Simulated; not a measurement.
Input of a run:

File input.yaml:

```yaml
crystal:
  lattice:
    - [0.0, 2.82125339, 2.82125339]
    - [2.82125339, 0.0, 2.82125339]
    - [2.82125339, 2.82125339, 0.0]
  atoms:
    - { symbol: Al, position: [0.5, 0.5, 0.5] }
    - { symbol: P, position: [0.0, 0.0, 0.0] }
hamiltonian:
  xc: blyp
  pseudopotentials: { kind: paw }
  dispersion: d4
kpoints:
  mp_grid: { grid: [8, 8, 8] }
scf:
  occupations: { method: fermi_dirac, width: 0.05 }
output:
  forces: true
  stress: true
  eigenvalues: true
relax:
  f_tol: 0.01
  max_steps: 40
  cell: { stress_tol: 0.05 }
```

Potentials or basis: built-in PAW.

The run is started by

```sh
$ dft run input.yaml --threads 2 --pin off --max-ram 5632MiB --backend cpu --events-out ev --progress --plain --runs-dir out
```

(1) What does it give for the space group after relaxing (to 0.05 Å)?

(2) Estimate the band gap on the k mesh.

(3) Estimate the relaxed cell.

Results:

(1) Fm-3m (No. 225).

(2) none (metal or under the smearing width).

(3) a = 3.554 Å, b = 3.554 Å, c = 3.554 Å, α = 60.00°, β = 60.00°, γ = 60.00°.

Cost: the BLYP+D4 cell relaxation behind this (2 atoms in its input) took 3.2 s of wall time on 2 threads of Arm Neoverse V2, with a peak memory of 0.29 GiB. The host was shared, so the time is rough. The program was a development build.
